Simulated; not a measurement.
**Competing defect configurations in rocksalt LiCl, charge +1**

Calculated with an electronic-structure code (density functional theory, PAW, plane waves); no spin–orbit coupling unless a column names it. Supercell Cl32Li33, charge +1, a = 10.133 Å, b = 10.133 Å, c = 10.133 Å, α = 90.00°, β = 90.00°, γ = 90.00°, the single k point (¼, ¼, ¼) without its symmetry partners. All starts hold the same atoms, so total energies compare directly. Each was relaxed with PBEsol in a fixed cell; other functionals are single points on PBEsol atoms.

Starts (places in fractions of the cell):
- start 1: Li started in the widest void at (0.375, 0.375, 0.375)
- start 2: Li started at a second open point at (0.375, 0.500, 0.375)
- start 3: Li started on a Cl site and Cl started in the widest void, 2.19 Å apart on the ideal sites at (0.250, 0.500, 0.500; 0.125, 0.375, 0.375)
- start 4: Li started midway between two neighbours at (0.375, 0.500, 0.500)
- start 5: an added Li started as a split pair with a Li atom at (0.500, 0.500, 0.500)
- start 6: an added Li started as a split pair with a Cl atom at (0.250, 0.500, 0.500)

Task: Which start is likely to end lowest, and by about how much?

Result: All starts ended in one structure, by their energies and neighbours.

| start | PBEsol energy above the lowest (eV) | HSE06 energy above the lowest (eV) | moment (μB; PBEsol, HSE06) | nearest atoms at the end (Å) |
| --- | --- | --- | --- | --- |
| start 1 | 0.00 | 0.00 | 0 (no spin) | Cl 2.21, Cl 2.21, Cl 2.21, Cl 2.21 |
| start 2 | 0.00 | 0.00 | 0 (no spin) | Cl 2.21, Cl 2.21, Cl 2.21, Cl 2.21 |
| start 3 | 0.00 | 0.00 | 0 (no spin) | Cl 2.21, Cl 2.21, Cl 2.21, Cl 2.21 |
| start 4 | 0.00 | 0.00 | 0 (no spin) | Cl 2.34, Cl 2.34, Cl 2.34, Li 2.62 |
| start 5 | 0.00 | 0.00 | 0 (no spin) | Cl 2.34, Cl 2.34, Cl 2.34, Li 2.62 |
| start 6 | 0.00 | 0.00 | 0 (no spin) | Cl 2.21, Cl 2.21, Cl 2.21, Cl 2.21 |

In start 2, start 3, start 4, start 5, start 6 an atom moved over 1.2 Å, so the end is another structure than the start's name says.

Nearest atoms count from the first placed atom, else from the first vacant site. Each end is a point of small forces, not tested as a minimum, and a lower structure may exist that no start reached.

Time and hardware: 12 timed runs behind this (inputs of 65 atoms) took 4.5 to 21 s of wall time each (median 16 s), on one NVIDIA GB300 GPU, with 8 threads of Arm Neoverse V2. Of these: PBEsol relaxation (5 runs), 4.5 to 14 s each; HSE06 single point (6 runs), 18 to 21 s each. Launch command: `dft run in.yaml --threads 8 --pin off --max-ram 118750MiB --runs-dir r --events-out ev --progress --plain --backend cuda --devices 0,`. Each time covers all that its run computed. The hosts were shared with other jobs. The program was a development build.
